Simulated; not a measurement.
## ZnO (zincblende) under strain

Zincblende ZnO, relaxed with r2SCAN in a plane-wave code. Space group F-43m (No. 216), cubic; conventional cell a = 4.553 Å, 11.80 Å³ an atom. Zn is surrounded by 4 O at 1.97 Å; O is surrounded by 4 Zn at 1.97 Å.

The axes x, y and z are those of this cell:
```
Zn O
1.0
     0.00000    2.27639    2.27639
     2.27639    0.00000    2.27639
     2.27639    2.27639    0.00000
Zn O
1 1
Direct
  0.00000 0.00000 0.00000
  0.25000 0.25000 0.25000
```

Unstrained: PBE gives a direct gap of 0.698 eV at Γ. r2SCAN gives a direct gap of 1.129 eV at Γ. HSE06 gives a direct gap of 2.406 eV at Γ. Meshes: PBE 10×10×10, r2SCAN 10×10×10, HSE06 6×6×6. Strains are changes of length per length. After each strain the atoms were relaxed again with r2SCAN within the symmetry that the strain leaves, so tilts or polar shifts that break it weren't tested; points keep the names that they have in the unstrained zone. The calculation is spin-unpolarised, and the structure need not be a phase that has been made.

Changes of the least gap in eV (an overlap counts as a negative gap):
```csv
strain,volume change (%),space group,PBE,r2SCAN,HSE06,"energy rise, r2SCAN (meV/atom)"
"biaxial -5.23 % in x and y, z held",-10.2,I-4m2,+0.093,+0.102,+0.173,70.7
uniaxial -2.92 % along x,-2.9,I-4m2,-0.011,-0.007,+0.014,5.6
uniaxial -3.57 % along z,-3.6,I-4m2,-0.012,-0.008,+0.018,8.4
```

Biaxial -5.23 % in x and y, z held. HSE06: the gap goes from 2.406 to 2.579 eV (+0.173 eV); with r2SCAN the top three valence levels at Γ, degenerate before, become 2+1 from the top over 176 meV. Stress change with r2SCAN, compression positive: xx +20.50, yy +20.50, zz +19.36 GPa.

Uniaxial -2.92 % along x, other directions held. HSE06: the gap goes from 2.406 to 2.420 eV (+0.014 eV); with r2SCAN the top three valence levels at Γ, degenerate before, become 1+2 from the top over 78 meV. Stress change with r2SCAN, compression positive: xx +5.27, yy +4.38, zz +4.38 GPa.

Uniaxial -3.57 % along z, other directions held. HSE06: the gap goes from 2.406 to 2.424 eV (+0.018 eV); with r2SCAN the top three valence levels at Γ, degenerate before, become 1+2 from the top over 95 meV. Stress change with r2SCAN, compression positive: xx +5.46, yy +5.46, zz +6.48 GPa.

The meshes of the hybrids are coarse, so their gaps aren't converged to the digits shown.

The splittings at Γ are without spin-orbit coupling, which regroups them where it is of like size or larger.

Wall times with 2 atoms in the input: PBE single point (4 runs), 1.2 to 3.8 s each; r2SCAN single point (4 runs), 2.6 to 7.7 s each; HSE06 single point (4 runs), 26 to 66 s each. They ran on 2 to 4 threads of Arm Neoverse V1 (where recorded). Launch command of the longest: `dft run input.yaml --threads 4 --pin off --max-ram 3686MiB --backend cpu --events-out ev --progress --plain --runs-dir out`. This isn't a like-for-like benchmark. Some hosts were shared, and the program was a development build.
